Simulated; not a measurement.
# HfB5C2: a bulk modulus from differences

The cell was found from a structure generator's guess, not taken from experiment.

The calculation used DFT PBE, scalar-relativistic, plane waves, PAW. Settings of the last relaxation (8-atom cell): 420 eV, 12×12×4 k points, Gaussian smearing of 0.10 eV, no spin polarisation.

```
Hf B C
1.0
     2.58287   -1.62553    0.00000
     2.58287    1.62553    0.00000
    -1.60657    0.00000    7.66067
Hf B C
1 5 2
Direct
  0.53398 0.53398 0.93857
  0.92781 0.92781 0.12314
  0.09559 0.09559 0.69236
  0.88382 0.38152 0.48856
  0.27440 0.27440 0.17792
  0.38152 0.88382 0.48856
  0.35231 0.35231 0.39389
  0.76615 0.76615 0.67858
```

The cell was set to several volumes, with shape and atoms relaxed at each where symmetry leaves them free. Pressure is positive in compression, and energies count from the lowest row. No row has a gap on its mesh.

```tsv
row	V (Å³/atom)	P (GPa)	ΔE (meV/atom)
1	7.076	37.02	99.9
2	7.317	?	?
3	7.558	15.64	22.3
4	7.800	7.20	5.3
5	8.041	0.01	0.0
6	8.282	-6.06	4.7
7	8.523	-11.08	17.7
8	8.845	-15.77	45.1
```

**Question.** Find B = −V·ΔP/ΔV from rows 4 and 6 and from rows 1 and 3, and from the two its slope B′ and its value B0 at zero pressure.

**Answer.** Rows 4 and 6 give −(7.800 + 8.282)/2 × (-6.06 − (7.20))/(8.282 − 7.800) = 221.2 GPa at a mean pressure of 0.57 GPa. Rows 1 and 3 give −(7.076 + 7.558)/2 × (15.64 − (37.02))/(7.558 − 7.076) = 324.6 GPa at a mean pressure of 26.33 GPa. So B′ = (324.6 − 221.2)/(26.33 − (0.57)) = 4.01 and B0 = 221.2 − 4.01 × (0.57) = 218.9 GPa. A third-order Birch–Murnaghan fit to all the energies gives B0 = 215.9 GPa and B′ = 4.7.

**Question.** Estimate the pressure and energy of row 2.

**Answer.** From row 5, V0 = 8.041 × (1 + (0.01)/218.9) = 8.041 Å³/atom. Murnaghan's form P = (B0/B′)·[(V0/V)^B′ − 1] gives (218.9/4.01) × [(8.041/7.317)^4.01 − 1] = 25.10 GPa; the computed pressure is 25.51 GPa, so the estimate is off by -0.41 GPa. The work of compression from row 3, with the mean of the two pressures, gives ΔE = 22.3 + (25.10 + 15.64)/2 × (7.558 − 7.317)/160.2 × 1000 = 52.9 meV/atom (1 eV/Å³ = 160.2 GPa); the computed value is 53.1 meV/atom.

Spin–orbit coupling, which can matter for Hf, is left out. The cell is a metal run without spin; a magnetic state may lie lower. All volumes keep the k mesh of the relaxed cell. A later test with randomly moved atoms came back to the same energy, though modes that don't fit the test's cell weren't probed.

HfB5C2 comes out stiff, and it stiffens further on compression: the bulk modulus rises from 221.2 GPa near equilibrium to 324.6 GPa in the compressed range. The coordinates show a boron-carbon network between sheets of Hf. Its short, directional covalent bonds probably carry much of the resistance, with Hf–B and Hf–C bonding adding to it, while Pauli repulsion steepens as the atoms are pushed together.

The two values of B′ are less at odds than they look. The differences give an average slope over a wide span of pressure, whereas the fit gives the slope at zero pressure, and B′ normally falls under compression. The same curvature would explain why the estimate for row 2 lies below the computed 25.51 GPa, since a constant B′ makes the solid slightly too soft between the two anchoring pressures. B0 hardly suffers, because one anchor lies almost at zero pressure. A high bulk modulus doesn't by itself make the compound hard, as hardness depends more on resistance to shear and on plastic flow.

Timing: 9 of the runs behind this (inputs of 8 atoms; 1 unconverged or failed) lasted 51 to 92 s of wall time each (median 67 s), on one thread of AMD EPYC 9R45 (Zen 5). Among them: PBE cell relaxation, 63 s; PBE fixed-volume relaxation (7 runs), 66 to 92 s each. Launch command: `dft run input.yaml --threads 1 --pin off --max-ram 2560MiB --backend cpu --events-out ev --progress --plain --runs-dir out`. The times give a sense of scale, and aren't a controlled comparison. The hosts were shared, and the program was a development build.
